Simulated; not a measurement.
Input, command and steps of a relaxation.

```yaml
crystal:
  lattice:
    - [5.0853268816, 0.0, 0.0]
    - [0.0, 5.0853268816, 0.0]
    - [0.0, 0.0, 5.0853268816]
  atoms:
    - { symbol: Zn, position: [0.0, 0.5, 0.5] }
    - { symbol: Zn, position: [0.0, 0.5, 0.0] }
    - { symbol: Zn, position: [0.5, 0.0, 0.5] }
    - { symbol: Zn, position: [0.0, 0.0, 0.5] }
    - { symbol: Zn, position: [0.5, 0.0, 0.0] }
    - { symbol: Zn, position: [0.5, 0.5, 0.0] }
    - { symbol: O, position: [0.25, 0.25, 0.25] }
    - { symbol: O, position: [0.25, 0.75, 0.75] }
    - { symbol: O, position: [0.75, 0.75, 0.25] }
    - { symbol: O, position: [0.75, 0.25, 0.75] }
basis:
  ecutwfc: 420
kpoints:
  mp_grid: { grid: [4, 4, 4] }
hamiltonian:
  xc: pbe
scf:
  occupations: { method: gaussian, width: 0.1 }
  lower_state_search: "off"
output:
  forces: true
  stress: true
  eigenvalues: true
relax:
  adjacent_minimum: "off"
  f_tol: 0.04
  max_steps: 70
  cell: { stress_tol: 0.4 }
```

```bash
dft run input.yaml --threads 1 --pin off --max-ram 2560MiB --backend cpu --events-out ev --progress --plain --runs-dir out
```

All numbers below come from DFT PBE, scalar-relativistic, plane waves, PAW.

Of 4 frames 4 are shown, positions in Å and forces in eV/Å; the SCF threshold varies from step to step. Steps run on the plane waves of an earlier cell, with a Pulay correction in the pressure. The basis is chosen afresh for the last frame, the zero of the energies, and at times for earlier ones too; energy and pressure step there, also at an unchanged geometry. Here that happened at step 4 (-3 meV/atom, 0.2 GPa); the frames before carry an error of that size.

```xyz
10
Lattice="5.0853 0.0000 0.0000 0.0000 5.0853 0.0000 0.0000 0.0000 5.0853" Properties=species:S:1:pos:R:3:forces:R:3 pbc="T T T" step=1 free_energy_over_end_meV_per_atom=13.10 pressure_GPa=5.77
Zn    0.0000    2.5427    2.5427    0.0000    0.0000    0.0000
Zn    0.0000    2.5427    0.0000    0.0000    0.0000    0.0000
Zn    2.5427    0.0000    2.5427    0.0000    0.0000    0.0000
Zn    0.0000    0.0000    2.5427    0.0000    0.0000    0.0000
Zn    2.5427    0.0000    0.0000    0.0000    0.0000    0.0000
Zn    2.5427    2.5427    0.0000    0.0000    0.0000    0.0000
O     1.2713    1.2713    1.2713    0.0000    0.0000    0.0000
O     1.2713    3.8140    3.8140    0.0000    0.0000    0.0000
O     3.8140    3.8140    1.2713    0.0000    0.0000    0.0000
O     3.8140    1.2713    3.8140    0.0000    0.0000    0.0000
10
Lattice="5.1346 0.0000 0.0000 0.0000 5.1346 0.0000 0.0000 0.0000 5.1346" Properties=species:S:1:pos:R:3:forces:R:3 pbc="T T T" step=2 free_energy_over_end_meV_per_atom=4.27 pressure_GPa=2.54
Zn    0.0000    2.5673    2.5673    0.0000    0.0000    0.0000
Zn    0.0000    2.5673    0.0000    0.0000    0.0000    0.0000
Zn    2.5673    0.0000    2.5673    0.0000    0.0000    0.0000
Zn    0.0000    0.0000    2.5673    0.0000    0.0000    0.0000
Zn    2.5673    0.0000    0.0000    0.0000    0.0000    0.0000
Zn    2.5673    2.5673    0.0000    0.0000    0.0000    0.0000
O     1.2836    1.2836    1.2836    0.0000    0.0000    0.0000
O     1.2836    3.8509    3.8509    0.0000    0.0000    0.0000
O     3.8509    3.8509    1.2836    0.0000    0.0000    0.0000
O     3.8509    1.2836    3.8509    0.0000    0.0000    0.0000
10
Lattice="5.1746 0.0000 0.0000 0.0000 5.1746 0.0000 0.0000 0.0000 5.1746" Properties=species:S:1:pos:R:3:forces:R:3 pbc="T T T" step=3 free_energy_over_end_meV_per_atom=2.51 pressure_GPa=0.15
Zn    0.0000    2.5873    2.5873    0.0000    0.0000    0.0000
Zn    0.0000    2.5873    0.0000    0.0000    0.0000    0.0000
Zn    2.5873    0.0000    2.5873    0.0000    0.0000    0.0000
Zn    0.0000    0.0000    2.5873    0.0000    0.0000    0.0000
Zn    2.5873    0.0000    0.0000    0.0000    0.0000    0.0000
Zn    2.5873    2.5873    0.0000    0.0000    0.0000    0.0000
O     1.2936    1.2936    1.2936    0.0000    0.0000    0.0000
O     1.2936    3.8809    3.8809    0.0000    0.0000    0.0000
O     3.8809    3.8809    1.2936    0.0000    0.0000    0.0000
O     3.8809    1.2936    3.8809    0.0000    0.0000    0.0000
10
Lattice="5.1746 0.0000 0.0000 0.0000 5.1746 0.0000 0.0000 0.0000 5.1746" Properties=species:S:1:pos:R:3:forces:R:3 pbc="T T T" step=4 free_energy_over_end_meV_per_atom=0.00 pressure_GPa=0.38
Zn    0.0000    2.5873    2.5873    0.0000    0.0000    0.0000
Zn    0.0000    2.5873    0.0000    0.0000    0.0000    0.0000
Zn    2.5873    0.0000    2.5873    0.0000    0.0000    0.0000
Zn    0.0000    0.0000    2.5873    0.0000    0.0000    0.0000
Zn    2.5873    0.0000    0.0000    0.0000    0.0000    0.0000
Zn    2.5873    2.5873    0.0000    0.0000    0.0000    0.0000
O     1.2936    1.2936    1.2936    0.0000    0.0000    0.0000
O     1.2936    3.8809    3.8809    0.0000    0.0000    0.0000
O     3.8809    3.8809    1.2936    0.0000    0.0000    0.0000
O     3.8809    1.2936    3.8809    0.0000    0.0000    0.0000
```

The start puts this composition into another compound's structure type, which needn't suit it. At the end the space group is Pn-3m (tolerance 0.05 Å).

Time: 15 s on 1 thread of Intel(R) Xeon(R) 6975P-C (Granite Rapids), with other jobs on the host, peak memory 0.47 GiB.

The k mesh is coarse. Spin polarisation was left out, and a magnetic state may lie lower.